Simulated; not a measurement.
All numbers below come from DFT PBE, scalar-relativistic, plane waves, PAW. All cells share a 420 eV cutoff and Γ-centred k meshes spaced at most about 0.3 Å⁻¹ (2π included). No spin polarisation.

Temperature and zero-point effects are left out.

Two forms of Cd4S3 were relaxed alike.

A.

Space group P3m1 (No. 156). a = 4.099 Å, b = 4.099 Å, c = 12.719 Å, α = 90.00°, β = 90.00°, γ = 120.00°
| atom | site | symmetry | x | y | z |
| --- | --- | --- | --- | --- | --- |
| Cd | 1a | 3m. | 0.0000 | 0.0000 | 0.5559 |
| Cd | 1b | 3m. | 0.3333 | 0.6667 | 0.8457 |
| Cd | 1b | 3m. | 0.3333 | 0.6667 | 0.2818 |
| Cd | 1a | 3m. | 0.0000 | 0.0000 | 0.0056 |
| S | 1b | 3m. | 0.3333 | 0.6667 | 0.4812 |
| S | 1a | 3m. | 0.0000 | 0.0000 | 0.7559 |
| S | 1a | 3m. | 0.0000 | 0.0000 | 0.2075 |

B.

Space group P-43m (No. 215). a = 5.578 Å, b = 5.578 Å, c = 5.578 Å, α = 90.00°, β = 90.00°, γ = 90.00°
```csv
atom,site,symmetry,x,y,z
Cd,4e,.3m,0.7884,0.7884,0.2116
S,3c,-42.m,0.5000,0.0000,0.5000
```

Question: Which form is favoured at zero pressure, and by what margin per atom?

Answer: A is lower, by 46 meV/atom. A has space group P3m1 (No. 156), 26.4 Å³/atom and a gap of 0.05 eV on its mesh; B has space group P-43m (No. 215), 24.8 Å³/atom and a gap of 0.60 eV. Counting S atoms around Cd (those within 1.25 times the shortest such distance or 1.15 times the sum of covalent radii, 1.27 where that leaves under three; a plus sign parts nearer from farther groups; a slash parts the counts of unlike sites), A has Cd 1+1/3/4 and B has Cd 3. The lower one is the more open, so pressure narrows the difference. In A, around Cd on its first site lie 4 S at 2.54–2.55 Å; Cd on its second site is surrounded by 3 S at 2.63 Å and 3 Cd at 3.12 Å; S on its first site is surrounded by 4 Cd at 2.54–2.55 Å; 4 more sites not described. In B, Cd has 3 S at 2.56 Å; S is surrounded by 4 Cd at 2.56 Å. Both come from invented guesses.

Kohn–Sham gaps at this level usually fall short of measured ones. Cells relaxed within their symmetry can be saddle points.
